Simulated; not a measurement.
**GeSe: what relativity and spin–orbit coupling change**

```
CELL_PARAMETERS angstrom
0.00000 3.17243 3.17243
3.17243 0.00000 3.17243
3.17243 3.17243 0.00000
ATOMIC_POSITIONS crystal
Ge 0.00000 0.00000 0.00000
Se 0.25000 0.25000 0.25000
```

Atom numbers follow the list: Ge1, Se2.

The structure comes from a relaxation in the same program, started in the zincblende type, and has space group F-43m. Whether it is a known phase or the ground state wasn't checked.

One fixed cell is solved with PBE by all-electron LAPW under different relativistic treatments. Pressure is positive in compression.

Numerical set-up: a Γ-centred 10×10×10 k mesh, Fermi–Dirac smearing of 0.08 eV, basis error target 0.5 meV/atom, no spin polarisation.

```csv
setting,P (GPa)
scalar-relativistic,0.02
non-relativistic,0.46
with spin–orbit coupling,0.01
"scalar-relativistic, point nuclei",0.02
"scalar-relativistic, inner shells corrected to Dirac",0.02
```

Cost: 5 timed runs behind this (inputs of 2 atoms) needed 17 to 85 s of wall time each (median 19 s), on one thread of Arm Neoverse V1 (where recorded). Some hosts were shared, and the program was a development build.
